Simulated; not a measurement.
NaCl (zincblende), relaxed with r2SCAN, was run under altered settings. All numbers are computed, without spin polarisation but where a row says otherwise.

```
CELL_PARAMETERS angstrom
0.00000 3.08727 3.08727
3.08727 0.00000 3.08727
3.08727 3.08727 0.00000
ATOMIC_POSITIONS crystal
Na 0.00000 0.00000 0.00000
Cl 0.25000 0.25000 0.25000
```

The base run's other keys:
```yaml
kpoints:
  mp_grid: { grid: [6, 6, 6] }
hamiltonian:
  xc: pbesol
scf:
  occupations: { method: fixed }
  n_extra_bands: 4
```

It takes 6 iterations with 1139 plane waves at 420 eV and 16 k points, and leaves a mean stress of +0.04 GPa. The gap over this mesh is 4.843 eV.

Outcomes, with energy and stress as changes against the base:

| setting | outcome | ΔF (meV/atom) | Δ mean stress (GPa) | gap on the mesh (eV) | iterations |
| --- | --- | --- | --- | --- | --- |
| scf.convergence.dr2_threshold: 1e-12 | converged | 0.0 | 0.00 | 4.843 | 9 |
| basis.ecutwfc: 600 | converged | -0.3 | 0.00 | 4.843 | 7 |
| kpoints.mp_grid.grid: [1, 1, 8] | converged, warned | +561 | +4.22 | 4.535 | 6 |
| scf.occupations: gaussian 0.2 | converged | 0.0 | 0.00 | 4.843 | 6 |
| scf.occupations: fermi_dirac 0.2 | converged | 0.0 | 0.00 | 4.843 | 6 |
| crystal.symmetry.detect: false | converged | 0.0 | 0.00 | 4.843 | 6 |
| basis.ecutwfc: 300 | converged, warned | +28 | -0.02 | 4.845 | 6 |
| basis.ecutrho_ratio: 8 | converged | 0.0 | 0.00 | 4.843 | 6 |
| scf.occupations: gaussian 0.5 | converged | 0.0 | 0.00 | 4.843 | 6 |
| kpoints.mp_grid.grid: [4, 4, 4] | converged | +0.2 | 0.00 | 4.843 | 7 |
| scf.mixing.beta: 5.0 | refused | – | – | – | – |
| hamiltonian.xc: r2scan (cutoff then 500 eV) | converged | – | -0.02 | 5.552 | 6 |
| hamiltonian.xc: scan | refused | – | – | – | – |

A dash marks a value that wasn't obtained or can't be compared. Stress is positive in compression. Its mean hides that meshes of lower symmetry stress the axes unequally.

- kpoints.mp_grid.grid: [1, 1, 8]. The free energy moves by +561 meV an atom, the mean stress by +4.22 GPa and the gap on the mesh by -0.308 eV (to 4.535). The mesh breaks the crystal's symmetry, so the stress, and any force that symmetry no longer fixes, lose it too. The mesh is too coarse. Warned: symmetry narrowed by mesh.
- basis.ecutwfc: 300. 725 plane waves in place of 1139. The free energy moves by +28 meV an atom, the mean stress by -0.02 GPa and the gap on the mesh by +0.001 eV (to 4.845). The basis is too small: these are errors of the cutoff. Warned: cutoff below recommended.
- scf.mixing.beta: 5.0. It is rejected at once. Error: invalid value for `scf.mixing.beta`: must be finite and in (0, 1]; got 5
- hamiltonian.xc: r2scan. The cutoff follows the functional, from 420 to 500 eV. The mean stress moves by -0.02 GPa and the gap on the mesh by +0.709 eV (to 5.552). It's another functional on the same cell, so totals aren't comparable.
- hamiltonian.xc: scan. It is rejected at once. Error: YAML parse error: line 12 column 7: hamiltonian.xc: unknown variant `scan`, expected one of […]

Within 1 meV an atom, 0.1 GPa and 0.005 eV of the base stay: scf.convergence.dr2_threshold: 1e-12; basis.ecutwfc: 600; scf.occupations: gaussian 0.2; scf.occupations: fermi_dirac 0.2; crystal.symmetry.detect: false; basis.ecutrho_ratio: 8; scf.occupations: gaussian 0.5; kpoints.mp_grid.grid: [4, 4, 4].

Cost: 12 of the runs behind this (inputs of 2 atoms) needed 1.9 to 5.2 s of wall time each (median 2.4 s), on 4 threads (processor not recorded). Of these: PBEsol single point, 2.4 s. Launch command: `dft run input.yaml --threads 4 --pin off --max-ram 3686MiB --backend cpu --events-out ev --progress --plain --runs-dir out`. The program was a development build.
